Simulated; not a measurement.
The calculation used an electronic-structure code, DFT PBE, scalar-relativistic, plane waves, PAW. Cutoff 420 eV, Γ-centred meshes of about 0.25 Å⁻¹ or finer for metals and 0.3 Å⁻¹ for insulators (2π included), Gaussian smearing. No spin polarisation.

Relaxed structures of Nb3B5, with energies over the first row. Coordination counts B atoms around Nb (those within 1.25 times the shortest such distance or 1.15 times the sum of covalent radii; a slash parts the counts of unlike sites).

```json
{"#": "1", "form": "P-6m2", "sites": "Nb 2g, 1b; B 1c, 2h, 2i", "V (Å³/atom)": "10.2", "coordination": "Nb 9/12", "ΔE (meV/atom)": "0"}
{"#": "2", "form": "P4mm", "sites": "Nb 2c, 1b; B 4d, 1a", "V (Å³/atom)": "10.4", "coordination": "Nb 4/10", "ΔE (meV/atom)": "397"}
```

A further structure, relaxed alike:

```xyz
8
Lattice="5.4080 0.0000 0.0000 -2.7040 4.6835 0.0000 0.0000 0.0000 3.2152" Properties=species:S:1:pos:R:3 pbc="T T T"
Nb    1.8262    3.1631    1.6076
Nb    1.7555    0.0000    1.6076
Nb   -0.8778    1.5203    1.6076
B    -1.7715    3.0684    0.0000
B     0.0000    3.1223    0.0000
B     0.9325    1.6151    0.0000
B     2.7040    1.5612    0.0000
B     3.5430    0.0000    0.0000
```

Problem. Place it among the others.

Solution. It is the lowest, 60 meV/atom below row 1, with space group P-62m (No. 189) and 10.2 Å³/atom. Counting B atoms around Nb, this cell has Nb 10 and row 1 has Nb 9/12. This cell and row 1 both hold B–B nets. Around Nb lie 10 B at 2.40–2.43 Å; B on a site of symmetry m2m has 2 B at 1.77 Å and 6 Nb at 2.40–2.42 Å; B on a site of symmetry -6 has 3 B at 1.77 Å and 6 Nb at 2.43 Å.

Trial moments fell under 0.15 μB along the way in P-62m, P-6m2 and P4mm; another start might hold them. With atoms moved at random, row 1 and the further cell came back. Row 2 had no clear such test and can be a saddle point. Some types were kept out of the candidates beforehand, so the set may lack a known form.

Wall time of the runs, where recorded: PBE single point (3 runs, 8 atoms), 15 to 27 s each on one thread; PBE cell relaxation (3 runs, 8 atoms), 50 to 92 s each on one thread; PBE phonon run, 7.3 min on 3 threads. They ran on Intel Xeon Platinum 8175M (Skylake/Cascade Lake). Launch command of the longest: `dft run input.yaml --threads 3 --pin off --max-ram 7680MiB --backend cpu --events-out ev --progress --plain --runs-dir out`. The times give a sense of scale, and aren't a controlled comparison. The hosts were shared, so the times are rough. The program was a development build.
